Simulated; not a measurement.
Theory: DFT PBE, scalar-relativistic, plane waves, PAW. All cells share a 420 eV cutoff and Γ-centred k meshes spaced at most about 0.3 Å⁻¹ (about 0.25 or finer for metals, 2π included). No spin polarisation in the final relaxations.

Temperature and zero-point effects are left out. All come from trial cells, and lower structures may exist.

**Question.** Order these relaxed structures of CaIr2 by energy, lowest first, with the energy over the lowest of them.
A.

```cif
data_structure
_symmetry_space_group_name_H-M 'P6/mmm'
_symmetry_Int_Tables_number 191
_cell_length_a 4.2020
_cell_length_b 4.2020
_cell_length_c 4.3507
_cell_angle_alpha 90.000
_cell_angle_beta 90.000
_cell_angle_gamma 120.000
_cell_volume 66.53
loop_
_atom_site_label
_atom_site_type_symbol
_atom_site_symmetry_multiplicity
_atom_site_Wyckoff_symbol
_atom_site_fract_x
_atom_site_fract_y
_atom_site_fract_z
_atom_site_occupancy
Ca1 Ca 1 a 0.00000 0.00000 0.00000 1
Ir1 Ir 2 d 0.33333 0.66667 0.50000 1
```

B.

```cif
data_structure
_symmetry_space_group_name_H-M 'P-3m1'
_symmetry_Int_Tables_number 164
_cell_length_a 2.8837
_cell_length_b 2.8837
_cell_length_c 7.1314
_cell_angle_alpha 90.000
_cell_angle_beta 90.000
_cell_angle_gamma 120.000
_cell_volume 51.36
loop_
_atom_site_label
_atom_site_type_symbol
_atom_site_symmetry_multiplicity
_atom_site_Wyckoff_symbol
_atom_site_fract_x
_atom_site_fract_y
_atom_site_fract_z
_atom_site_occupancy
Ca1 Ca 1 a 0.00000 0.00000 0.00000 1
Ir1 Ir 2 d 0.66667 0.33333 0.34773 1
```

C.

```cif
data_structure
_symmetry_space_group_name_H-M 'R-3m:H'
_symmetry_Int_Tables_number 166
_cell_length_a 4.0279
_cell_length_b 4.0279
_cell_length_c 15.6581
_cell_angle_alpha 90.000
_cell_angle_beta 90.000
_cell_angle_gamma 120.000
_cell_volume 220.01
loop_
_atom_site_label
_atom_site_type_symbol
_atom_site_symmetry_multiplicity
_atom_site_Wyckoff_symbol
_atom_site_fract_x
_atom_site_fract_y
_atom_site_fract_z
_atom_site_occupancy
Ca1 Ca 3 a 0.00000 0.00000 0.00000 1
Ir1 Ir 6 c 0.33333 0.66667 0.85336 1
```

D.

```cif
data_structure
_symmetry_space_group_name_H-M 'P4/mmm'
_symmetry_Int_Tables_number 123
_cell_length_a 3.6265
_cell_length_b 3.6265
_cell_length_c 4.9159
_cell_angle_alpha 90.000
_cell_angle_beta 90.000
_cell_angle_gamma 90.000
_cell_volume 64.65
loop_
_atom_site_label
_atom_site_type_symbol
_atom_site_symmetry_multiplicity
_atom_site_Wyckoff_symbol
_atom_site_fract_x
_atom_site_fract_y
_atom_site_fract_z
_atom_site_occupancy
Ca1 Ca 1 c 0.50000 0.50000 0.00000 1
Ir1 Ir 2 e 0.00000 0.50000 0.50000 1
```

**Answer.** A (0 meV/atom), D (231 meV/atom), C (266 meV/atom), B (506 meV/atom). Forms: A AlB2 type, P6/mmm; D P4/mmm; C R-3m; B P-3m1. Counting all near atoms (those within 1.25 times the shortest distance at each site; a plus sign parts nearer from farther groups): A has Ca 12, Ir 3; D has Ca 8+4, Ir 4+4; C has Ca 2+6, Ir 3+1; B has Ca 12, Ir 12.

Spin–orbit coupling, which can matter for Ir, is left out. Cells relaxed within their symmetry can be saddle points. Some candidate types were left out of the draw beforehand, so a known form may be missing.

Cost: 4 of the runs behind this (PBE cell relaxation; inputs of 3 atoms) took 38 s to 4 min of wall time each, on one thread of Arm Neoverse V2. Launch command: `dft run input.yaml --threads 1 --pin off --max-ram 2560MiB --backend cpu --events-out ev --progress --plain --runs-dir out`. The hosts were shared, so the times are rough. The program was a development build.
